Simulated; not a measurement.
# CuCl: frozen-core PAW against all-electron methods

```
Cu Cl
1.0
     3.82162    0.00000    0.00000
    -1.91081    3.30962    0.00000
     0.00000    0.00000    6.31572
Cu Cl
2 2
Direct
  0.33333 0.66667 0.00309
  0.66667 0.33333 0.50309
  0.33333 0.66667 0.37291
  0.66667 0.33333 0.87291
```

Atom numbers follow the list: Cu1, Cu2, Cl3, Cl4.

The structure comes from a relaxation in the same program, started in the wurtzite type, and has space group P6_3mc. Whether it is a known phase or the ground state wasn't checked.

All numbers are computed: DFT, PBE, PAW with the program's default frozen-core files, scalar-relativistic; DFT, PBE, all-electron PAW with datasets made for the crystal, scalar-relativistic; DFT, PBE, all-electron LAPW, scalar-relativistic.

For PAW: a Γ-centred 13×13×7 k mesh, Fermi–Dirac smearing of 0.03 eV, cutoff 420 eV, no spin polarisation. The crystal-made all-electron datasets (AE datasets) take a cutoff of 300 eV at this cell. LAPW targets a basis error of 1 meV/atom. The runs share mesh, smearing and spin set-up. Plane-wave (PAW) pressures include the program's estimate of the Pulay term.

Stress and pressure are positive in compression.

Levels count from the top of the valence band.

```json
{"quantity": "pressure (GPa)", "PAW": "-0.03", "AE datasets": "0.00", "LAPW": "0.00"}
{"quantity": "band gap (eV)", "PAW": "0.557", "AE datasets": "0.557", "LAPW": "0.557"}
{"quantity": "highest filled level at M (eV)", "PAW": "-0.509", "AE datasets": "-0.509", "LAPW": "-0.509"}
{"quantity": "lowest empty level at M (eV)", "PAW": "3.359", "AE datasets": "3.360", "LAPW": "3.360"}
{"quantity": "highest filled level at A (eV)", "PAW": "-0.309", "AE datasets": "-0.309", "LAPW": "-0.309"}
{"quantity": "lowest empty level at A (eV)", "PAW": "2.252", "AE datasets": "2.252", "LAPW": "2.252"}
{"quantity": "highest filled level at Γ (eV)", "PAW": "0.000", "AE datasets": "0.000", "LAPW": "0.000"}
{"quantity": "lowest empty level at Γ (eV)", "PAW": "0.557", "AE datasets": "0.557", "LAPW": "0.557"}
{"quantity": "field gradient Vzz at Cu1 (10²¹ V/m²)", "PAW": "-0.22", "AE datasets": "-0.22", "LAPW": "–"}
{"quantity": "field gradient Vzz at Cl3 (10²¹ V/m²)", "PAW": "0.78", "AE datasets": "0.77", "LAPW": "–"}
```

Cost: 3 timed runs behind this (inputs of 4 atoms) took 61 s to 3 min of wall time each, on one thread (processor not recorded). The program was a development build.
